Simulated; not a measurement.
## What a trial cell of V3P relaxes into

Computed with DFT PBE, scalar-relativistic, plane waves, PAW. Cutoff 420 eV, Γ-centred k mesh, Gaussian smearing, no spin polarisation in the final step.

V3P was placed on the Cu3Au (L1_2) structure type (Pm-3m, No. 221), with P in place of Au, V in place of Cu, at a guessed volume.

```yaml
crystal:
  lattice:
    - [3.79519, 0.00000, 0.00000]
    - [0.00000, 3.79519, 0.00000]
    - [0.00000, 0.00000, 3.79519]
  atoms:
    - { symbol: V, position: [0.00000, 0.50000, 0.50000] }
    - { symbol: V, position: [0.50000, 0.00000, 0.50000] }
    - { symbol: V, position: [0.50000, 0.50000, 0.00000] }
    - { symbol: P, position: [0.00000, 0.00000, 0.00000] }
```

Cell and atoms relax at zero pressure; the relaxation can't lower the symmetry of the start. After a coarse first stage the cell is made exact in the group found at 0.06 Å.

Energies over the elements count from the elements' standard structures at the same level, with no empirical corrections.

Problem. What does it relax into?

Solution. It keeps Pm-3m (No. 221). The result has the Cu3Au (L1_2) structure. Conventional cell: a = 3.692 Å. Around V lie 4 P at 2.61 Å and 8 V at 2.61 Å; P has 12 V at 2.61 Å.

```xyz
4
Lattice="3.6924 0.0000 0.0000 0.0000 3.6924 0.0000 0.0000 0.0000 3.6924" Properties=species:S:1:pos:R:3 pbc="T T T"
V     0.0000    1.8462    1.8462
V     1.8462    0.0000    1.8462
V     1.8462    1.8462    0.0000
P     0.0000    0.0000    0.0000
```

Problem. What are its volume, energy, density and gap?

Solution. The volume per atom is 12.59 Å³, the density is 6.06 g/cm³ and the energy over the elements is -0.48 eV/atom. The gap on the 12×12×12 mesh is 0 eV (a metal).

The final run used a 12×12×12 mesh on its 4-atom cell and 0.10 eV smearing. The k mesh leaves about 4 meV/atom of noise in metals. Symmetry constrained the relaxation, so the result can be a saddle point.

Cost: 4 runs of about 0.54 core-minutes in all, on Intel Xeon Platinum 8259CL (Skylake/Cascade Lake) (shared hosts).